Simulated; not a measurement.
## Cd started on a P site in chalcopyrite CdSiP2, 64 atoms, charge −2

The calculation used DFT, PBEsol, PAW, plane waves.

Command:

```sh
dft run in.yaml --threads 8 --pin off --max-ram 118750MiB --runs-dir r --events-out ev --progress --plain --backend cuda --devices 0, --max-vram 170GiB
```

The input less its lattice and atoms (starting moments on atoms near the defect: 1 μB in all):

```yaml
crystal:
  symmetry: { detect: false }
kpoints:
  mp_grid: { grid: [1, 1, 1], shift: [0.25, 0.25, 0.25] }
hamiltonian:
  xc: pbesol
total_charge: -2
magnetization:
  spin_polarized: true
scf:
  occupations: { method: fermi_dirac, width: 0.01 }
relax:
  f_tol: 0.03
  max_steps: 80
  escape_saddle: false
  adjacent_minimum: "off"
output:
  forces: true
  eigenvalues: true
  populations: true
  charged_corrections: { epsilon: 10 }
```

Start:

```xyz
64
Lattice="11.2895 -0.0001 0.0000 -0.0001 11.2895 0.0000 0.0000 0.0000 10.5006" Properties=species:S:1:pos:R:3 pbc="T T T"
Cd   11.2878    0.0104   10.4836
Cd    0.0073    5.6514    0.0053
Cd    5.6733    0.0077    0.0024
Cd    5.6295    5.6703    0.0117
Cd    0.0178    2.8441    2.6086
Cd   11.2496    8.4802    2.6052
Cd    5.5897    2.8160    2.6001
Cd    5.6193    8.4812    2.6495
Cd    6.8000    7.0732    6.5672
Cd    2.8014   11.2613    7.8592
Cd    2.7992    5.6147    7.8655
Cd    8.5068   11.2749    7.8623
Cd    8.4771    5.6377    7.8873
Cd    2.7719    2.8055    5.2890
Cd    2.8264    8.4475    5.2540
Cd    8.4767    2.7997    5.2666
Cd    8.4855    8.4943    5.2254
Si    0.0313   11.2470    5.2473
Si   11.2699    5.6246    5.2151
Si    5.6277   11.2884    5.2705
Si    5.6612    5.6442    5.2612
Si    2.8230    0.0098    2.6591
Si    2.7699    5.6638    2.6390
Si    8.4354    0.0324    2.6236
Si    8.4634    5.6617    2.6280
Si    2.8648    2.7905   10.4668
Si    2.8544    8.4925   10.4995
Si    8.5054    2.8485    0.0048
Si    8.4534    8.4708    0.0052
Si    0.0409    2.8423    7.9069
Si   11.2675    8.4552    7.8739
Si    5.6172    2.8100    7.8639
Si    5.6594    8.4854    7.8804
P     1.6591    1.4124    1.3157
P     1.6644    7.0801    1.3409
P     7.3067    1.4088    1.3068
P     7.3189    7.0621    1.3329
P     1.1800    1.4220    6.5694
P     1.1597    7.0495    6.5676
P     6.8396    1.4147    6.5641
P     3.9673    4.2433    1.3002
P     3.9919    9.8600    1.3113
P     9.6621    4.2084    1.2948
P     9.6435    9.9082    1.3478
P     4.2112    1.1994    3.9270
P     4.2132    6.7904    3.9582
P     9.9143    1.2088    3.9274
P     9.8585    6.7898    3.9227
P     1.4043    4.4860    3.9596
P     1.4283   10.1271    3.9176
P     7.0445    4.4184    3.9376
P     7.0560   10.0808    3.9197
P     1.4389    3.9916    9.1889
P     1.4320    9.6086    9.1594
P     7.0777    4.0024    9.1612
P     7.0775    9.6232    9.1702
P     4.4561    4.2488    6.5765
P     4.4801    9.8861    6.5701
P    10.1288    4.2380    6.5737
P    10.1314    9.8984    6.5746
P     4.2634    1.6405    9.1573
P     4.2242    7.2831    9.2084
P     9.9167    1.6557    9.2286
P     9.8741    7.2982    9.2075
```

Steps:

```
 step  energy less the first (eV)  largest force component (eV/Å)
start                       0.000                           1.328
    1                      -0.860                           0.419
    2                      -0.943                           0.193
    3                      -0.986                           0.020
```

A structure on the way, about -0.94 eV from the start:

```xyz
64
Lattice="11.2895 -0.0001 0.0000 -0.0001 11.2895 0.0000 0.0000 0.0000 10.5006" Properties=species:S:1:pos:R:3 pbc="T T T"
Cd   11.2141    0.0340    0.0361
Cd   11.2720    5.6397   10.4297
Cd    5.5770    0.0538    0.2085
Cd    5.6477    5.7029   10.4119
Cd   11.2355    2.7859    2.6422
Cd   11.2810    8.4890    2.7138
Cd    5.5871    2.8050    2.4762
Cd    5.6527    8.4008    2.7124
Cd    6.7459    7.0498    6.6434
Cd    2.8178    0.0939    7.9466
Cd    2.9367    5.7160    7.8723
Cd    8.4035   11.2440    7.9011
Cd    8.6820    5.6777    7.7961
Cd    2.8691    2.7629    5.2297
Cd    2.9330    8.4243    5.3040
Cd    8.4440    2.8723    5.2086
Cd    8.6605    8.3454    5.3494
Si    0.0331   11.2871    5.2800
Si    0.0587    5.6147    5.1998
Si    5.6569   11.2779    5.2630
Si    5.6741    5.5440    5.1430
Si    2.8039   11.2884    2.6369
Si    2.7723    5.6731    2.5739
Si    8.4331   11.2532    2.6896
Si    8.4672    5.5718    2.5550
Si    2.8111    2.8442   10.4691
Si    2.7177    8.4782    0.0615
Si    8.4391    2.8239   10.4247
Si    8.4534    8.5004    0.0242
Si    0.0306    2.8151    7.8139
Si    0.0242    8.4918    7.8764
Si    5.6602    2.8619    7.8304
Si    5.6000    8.6194    8.0245
P     1.6447    1.4221    1.3076
P     1.5350    7.0532    1.3156
P     7.3768    1.4148    1.3352
P     7.3048    7.0455    1.3098
P     1.2078    1.4076    6.5340
P     1.1774    7.0409    6.5497
P     6.8262    1.4172    6.5382
P     3.9490    4.2869    1.2332
P     3.9447    9.8177    1.3983
P     9.6596    4.2000    1.2301
P     9.6275    9.8561    1.3736
P     4.2731    1.1428    3.8845
P     4.1892    6.7178    3.9126
P     9.8609    1.1242    3.9787
P     9.9023    6.7041    3.8668
P     1.4428    4.4077    3.9024
P     1.4501   10.1053    3.9997
P     7.0229    4.3718    3.7833
P     7.0952   10.0120    4.0499
P     1.4294    4.0109    9.1174
P     1.3730    9.7011    9.2055
P     7.1009    4.0767    9.0872
P     6.9992    9.7634    9.3660
P     4.4411    4.1980    6.5142
P     4.4251    9.9841    6.6252
P    10.1850    4.1851    6.4900
P    10.1401    9.9146    6.5928
P     4.2856    1.6898    9.2372
P     4.1688    7.4223    9.2664
P     9.8635    1.6611    9.1206
P     9.8917    7.3742    9.2128
```

End:

```
Cd Si P
1.0
    11.28946   -0.00006   -0.00003
    -0.00006   11.28946   -0.00003
    -0.00003   -0.00003   10.50063
Cd Si P
17 16 31
Direct
  0.99567 0.00271 0.00202
  0.99930 0.49857 0.99605
  0.49547 0.00560 0.01648
  0.50100 0.50521 0.99233
  0.99722 0.24821 0.25117
  0.99881 0.75183 0.25554
  0.49384 0.24749 0.23924
  0.50037 0.74579 0.25669
  0.59830 0.62349 0.63365
  0.24872 0.00726 0.75600
  0.25865 0.50431 0.74945
  0.74742 0.99663 0.75191
  0.76710 0.50053 0.74671
  0.25110 0.24695 0.49894
  0.25808 0.74714 0.50330
  0.74820 0.25230 0.49793
  0.76401 0.74126 0.50577
  0.00232 0.99954 0.50201
  0.00459 0.49757 0.49562
  0.49969 0.99904 0.50122
  0.50270 0.49124 0.48920
  0.24783 0.99987 0.25113
  0.24643 0.50197 0.24404
  0.74823 0.99740 0.25405
  0.74953 0.49533 0.24470
  0.24887 0.25162 0.99756
  0.24252 0.75162 0.00518
  0.74919 0.24912 0.99544
  0.74865 0.75305 0.00098
  0.00300 0.24946 0.74639
  0.00187 0.75159 0.75052
  0.50034 0.25258 0.74713
  0.49651 0.76423 0.76289
  0.14577 0.12577 0.12475
  0.13776 0.62511 0.12502
  0.65153 0.12595 0.12872
  0.64674 0.62484 0.12468
  0.10570 0.12462 0.62276
  0.10429 0.62379 0.62417
  0.60412 0.12465 0.62418
  0.35179 0.37861 0.11742
  0.35048 0.87145 0.13116
  0.85489 0.37214 0.11926
  0.85337 0.87416 0.12831
  0.37566 0.10220 0.37169
  0.37189 0.59549 0.37167
  0.87423 0.10085 0.37732
  0.87745 0.59549 0.36842
  0.12780 0.39270 0.37139
  0.12722 0.89498 0.37936
  0.62259 0.38604 0.36107
  0.62761 0.89011 0.38299
  0.12652 0.35524 0.86950
  0.12254 0.85782 0.87676
  0.62854 0.35785 0.86851
  0.62046 0.86546 0.89019
  0.39448 0.37130 0.61974
  0.39127 0.88395 0.63076
  0.90186 0.37089 0.61916
  0.89853 0.87670 0.62663
  0.37832 0.14880 0.87898
  0.37018 0.65636 0.88136
  0.87481 0.14670 0.87049
  0.87745 0.65140 0.87884
```

Self-consistency was reached.

Time: 5 s of wall time on one NVIDIA GB200 with 8 processor threads, on a host shared with other runs; peak host memory 2.1 GiB.

How much energy did the relaxation gain, and which atom moved most?

0.99 eV in 3 steps, from a start with small random displacements; atom 56 (P) moved 0.24 Å, the median atom 0.08 Å (drift of the whole cell removed).

The moment started at 1 μB and ended at 1.0 μB; no other spin state is shown. The one k point has no symmetry partners, which can distort the end along one axis.
